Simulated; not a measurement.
The guess for Zn3CdS4 was proposed by analogy with related compounds (P-4m2, No. 115). Its size is a guess.

Space group P-4m2 (No. 115). a = 3.850 Å, b = 3.850 Å, c = 10.900 Å, α = 90.00°, β = 90.00°, γ = 90.00°
| atom | site | symmetry | x | y | z |
| --- | --- | --- | --- | --- | --- |
| Zn | 2f | 2mm. | 0.5000 | 0.5000 | 0.7500 |
| Zn | 1d | -4m2 | 0.0000 | 0.0000 | 0.5000 |
| Cd | 1a | -4m2 | 0.0000 | 0.0000 | 0.0000 |
| S | 2g | 2mm. | 0.5000 | 0.0000 | 0.8650 |
| S | 2g | 2mm. | 0.0000 | 0.5000 | 0.6250 |

Level of theory: DFT PBE, scalar-relativistic, plane waves, PAW. Cutoff 420 eV, Gaussian smearing, Γ-centred meshes. Cell and atoms relax first on a coarse mesh, the cell is then made exact in the group found at 0.06 to 0.08 Å, and last on a converged mesh; the steps can't lower the symmetry of their start. No spin polarisation.

A guess keeps its type if space group and coordination stay and the shape of the cell changes little (axis ratios within about 15 %, angles within 6°); the volume may change.

Task: Does this structure survive the relaxation?

Result: It keeps its type. The symmetry stays P-4m2 (No. 115). The volume per atom grows by 6.5 %, from 20.2 to 21.5 Å³. The shortest distance goes from 2.30 Å (Zn–S) to 2.36 Å (Zn–S). The ratio c/a of the conventional cell changes by a factor of 1.01. Counting neighbours within 15 % of an atom's shortest distance, the start has Cd 4, S 4, Zn 4 and the end Cd 4, S 4, Zn 4.

The last run used an 8×8×4 mesh (in the run's order of axes) for its 8-atom cell and Gaussian smearing of 0.02 eV. A later test with randomly moved atoms came back to the same energy, though modes that don't fit the test's cell weren't probed.

Of two of the runs behind this (PBE cell relaxation; inputs of 8 atoms), the shorter took 12 s of wall time and the longer 2.2 min, on one thread of Intel Xeon Platinum 8259CL (Skylake/Cascade Lake). Launch command: `dft run input.yaml --threads 1 --pin off --max-ram 2560MiB --backend cpu --events-out ev --progress --plain --runs-dir out`. The hosts were shared, so the times are rough. The program was a development build.
